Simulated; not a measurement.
## Notes on TeO

```yaml
crystal:
  lattice:
    - [2.95204, 2.15625, 0.00000]
    - [2.95204, -2.15625, 0.00000]
    - [1.07473, 0.00000, -6.37653]
  atoms:
    - { symbol: Te, position: [0.50000, 0.00000, 0.00000] }
    - { symbol: Te, position: [0.00000, 0.50000, 0.50000] }
    - { symbol: O, position: [0.41790, 0.58210, 0.75000] }
    - { symbol: O, position: [0.58210, 0.41790, 0.25000] }
```

Level: r2SCAN, no spin polarisation; 500 eV; 9×9×5 Γ-centred mesh; fermi-dirac occupations (width 0.1 eV); the program, fixed geometry.

What do density and ELF say about some of the short contacts?

Te–O at 2.46 Å: least valence density 0.36 e/Å³ and ELF 0.33 there. These are pseudo-fields; inside the PAW spheres they differ from the all-electron ones.

Is the cell too large or too small?

The pressure is -12.2 GPa (compression positive), so with the atoms held at these fractions the cell would first shrink; the forces are large, so a full relaxation may end otherwise. The principal stresses -17.5, -11.6, -7.6 GPa differ, so its shape would change too.

Metal or insulator?

It is a metal, with about 0.86 states/eV a cell as the mean within 0.25 eV of the Fermi level, mostly Te p (81 %) and O p (13 %).

Which element gives electrons and which takes them?

Bader charges in e: Te +1.03, O -1.03. In the mean Te gives up most and O takes most.

Origin: a known structure type with other elements, at an estimated volume, so it need not be a known compound.

Run time: the run behind this (4 atoms in its input) took 97 s of wall time on one thread (processor not recorded). The program was a development build.
